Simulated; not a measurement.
**Relaxing palladium (A15)**

The calculation used DFT, BLYP, plane waves (420 eV) with PAW, scalar-relativistic. (PAW data from PBE, frozen cores regenerated.)

k-point mesh 5×5×5, Fermi-Dirac smearing 0.1 eV, no spin polarisation. Cell and atoms relax.

Starting structure:

```
Pd
1.0
     4.90084    0.00000    0.00000
     0.00000    4.90084    0.00000
     0.00000    0.00000    4.90084
Pd
8
Direct
  0.00000 0.00000 0.00000
  0.50000 0.50000 0.50000
  0.25000 0.00000 0.50000
  0.75000 0.00000 0.50000
  0.50000 0.25000 0.00000
  0.50000 0.75000 0.00000
  0.00000 0.50000 0.25000
  0.00000 0.50000 0.75000
```

Task: What cell does the relaxation end in?

Result: Pm-3n with a = 5.126 Å; 16.84 Å³ per atom against 14.71 at the start (14.4 %).

Task: How much energy does the relaxation gain?

Result: 140.2 meV per atom.

The BLYP relaxation behind this (8 atoms in its input) took 12 s (wall time) on 4 threads of Arm Neoverse V1, with a peak memory of 0.56 GiB. The host was shared, so the time is rough. The program was a development build.
